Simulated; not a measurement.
Theory: DFT PBE, scalar-relativistic, plane waves, PAW. Settings: cutoff 420 eV, Γ-centred meshes spaced at most about 0.3 Å⁻¹, and about 0.25 Å⁻¹ or finer for metals (2π included), Gaussian smearing. No spin polarisation in the final relaxations.

Temperature and zero-point effects are left out. All come from trial cells, and lower structures may exist.

Question: Order these relaxed structures of La3F by energy, lowest first, with the energy over the lowest of them.
1.

```
La F
1.0
    -2.07116    2.07116    7.03979
     2.07116   -2.07116    7.03979
     2.07116    2.07116   -7.03979
La F
3 1
Direct
  0.75000 0.25000 0.50000
  0.25000 0.75000 0.50000
  0.50000 0.50000 0.00000
  0.00000 0.00000 0.00000
```

2.

```
La F
1.0
     5.16025    0.00000    0.00000
     0.00000    5.16025    0.00000
     0.00000    0.00000    5.16025
La F
3 1
Direct
  0.00000 0.00000 0.50000
  0.00000 0.50000 0.00000
  0.50000 0.00000 0.00000
  0.00000 0.00000 0.00000
```

3.

```
La F
1.0
     6.24426    0.00000    0.00000
     0.00000    6.24426    0.00000
     0.00000    0.00000    6.24426
La F
6 2
Cartesian
  0.0000 1.5611 3.1221
  0.0000 4.6832 3.1221
  1.5611 3.1221 0.0000
  4.6832 3.1221 0.0000
  3.1221 0.0000 1.5611
  3.1221 0.0000 4.6832
  3.1221 3.1221 3.1221
  0.0000 0.0000 0.0000
```

4.

```
La F
1.0
     5.74444    0.00000    0.00000
     0.00000    5.74444    0.00000
     0.00000    0.00000    3.48049
La F
3 1
Direct
  0.00000 0.50000 0.00000
  0.50000 0.00000 0.00000
  0.00000 0.00000 0.50000
  0.50000 0.50000 0.50000
```

Answer: 2 (0 meV/atom), 4 (58 meV/atom), 1 (219 meV/atom), 3 (286 meV/atom). Forms: 2 anti-ReO3 type, Pm-3m; 4 P4/mmm; 1 I4/mmm; 3 Pm-3n. Counting La atoms around F (those within 1.25 times the shortest such distance or 1.15 times the sum of covalent radii, 1.27 where that leaves under three; a plus sign parts nearer from farther groups; the shortest distance is added where it exceeds 1.18 times the sum of covalent radii): cell 2 has F 6; cell 4 has F 8+4 from 3.4 Å; cell 1 has F 4; cell 3 has F 12 from 3.5 Å.

A magnetic state wasn't ruled out in cells without spin, among them Pm-3m, I4/mmm, Pm-3n. Cells relaxed within their symmetry can be saddle points. Some candidate types were left out of the draw beforehand, so a known form may be missing.

Run times: 4 of the runs behind this (PBE cell relaxation; inputs of 4 to 8 atoms) needed 52 s to 44 min of wall time each, on one thread of AMD EPYC (Zen 3). Launch command: `dft run input.yaml --threads 1 --pin off --max-ram 2560MiB --backend cpu --events-out ev --progress --plain --runs-dir out`. The hosts were shared with other jobs. The program was a development build.
